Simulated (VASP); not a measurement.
**LaP in VASP: one cell, several levels of theory**

What does VASP give for LaP (rocksalt), under +1.9 % biaxial strain in the (111) plane, free along [111], the cell held fixed? Runs: PBE, r2SCAN.

The runs shown are made with VASP 6.6.1. PAW datasets, plane waves. Calculated at 0 K for a non-magnetic cell.

## Step 1: The system as given

The cell comes from an earlier relaxation with r2SCAN in another program, then strained, with the atoms relaxed again.

The symmetry is R-3m (No. 166, trigonal); conventional cell a = 4.375 Å, c = 10.359 Å, 28.62 Å³ an atom. Around La lie 6 P at 3.06 Å; around P lie 6 La at 3.06 Å.

As a file:

Space group R-3m:H (No. 166). a = 4.375 Å, b = 4.375 Å, c = 10.359 Å, α = 90.00°, β = 90.00°, γ = 120.00°
| atom | site | symmetry | x | y | z |
| --- | --- | --- | --- | --- | --- |
| La | 3a | -3m | 0.0000 | 0.0000 | 0.0000 |
| P | 3b | -3m | 0.3333 | 0.6667 | 0.1667 |

## Step 2: PBE at this geometry

INCAR reads:

```
ENCUT = 520.000000
SIGMA = 0.020000
EDIFF = 1.00e-07
GGA = PE
PREC = Accurate
IBRION = -1
ISIF = 2
ISMEAR = -1
NBANDS = 15
NELM = 120
NSW = 0
LASPH = .TRUE.
LCHARG = .FALSE.
LWAVE = .FALSE.
LREAL = .FALSE.
```

KPOINTS reads:

```
KPOINTS created by Atomic Simulation Environment
0
Gamma
8 8 8
0 0 0
```

KPOINTS_OPT reads:

```
special points
7
Reciprocal
0.0000000000 0.0000000000 0.0000000000 1
0.5000000000 0.0000000000 0.5000000000 1
0.6250000000 0.2500000000 0.6250000000 1
0.3750000000 0.3750000000 0.7500000000 1
0.5000000000 0.5000000000 0.5000000000 1
0.5000000000 0.2500000000 0.7500000000 1
0.0000000000 0.5000000000 0.5000000000 1
```

POSCAR reads:

```
La P
 1.0000000000000000
    -0.0688927131000000    3.0247441246000002    3.0247441246000002
     3.0247441246000002   -0.0688927131000000    3.0247441246000002
     3.0247441246000002    3.0247441246000002   -0.0688927131000000
 La  P
   1   1
Cartesian
  0.0000000000000000  0.0000000000000000  0.0000000000000000
  2.9902977680500005  2.9902977680500005  2.9902977680499996
```

Potentials: the recommended PBE PAW datasets, 16 valence electrons in the neutral cell.

Launch:

```console
$ mpirun -np 1 vasp_std
```

## Step 3: r2SCAN

INCAR: that of step 2 with these lines changed.

```diff
@@ -3,3 +3,4 @@
 EDIFF = 1.00e-07
-GGA = PE
+ALGO = Normal
+METAGGA = R2SCAN
 PREC = Accurate
```

KPOINTS is that of step 2.

KPOINTS_OPT is that of step 2.

POSCAR is that of step 2.

What does the calculation give? Wanted: for each run, gap; pressure.

The runs gave:

```
 level  gap (eV)  pressure (GPa)
   PBE     -0.15           -2.30
r2SCAN      0.07           -1.86
```

A negative gap is an overlap of bands.

What this shows: The gap spans -0.15 eV (PBE) to 0.07 eV (r2SCAN). Spin-orbit coupling is left out, though the cell holds La (Z = 57); in an element this heavy it can shift bands and gaps by tenths of an eV.

Wall times with 2 atoms in the input: PBE single point, 59 s; r2SCAN single point, 4.6 min. They ran on one MPI rank of Intel Xeon Platinum 8488C. This isn't a like-for-like benchmark. The hosts were shared, so the times are rough.
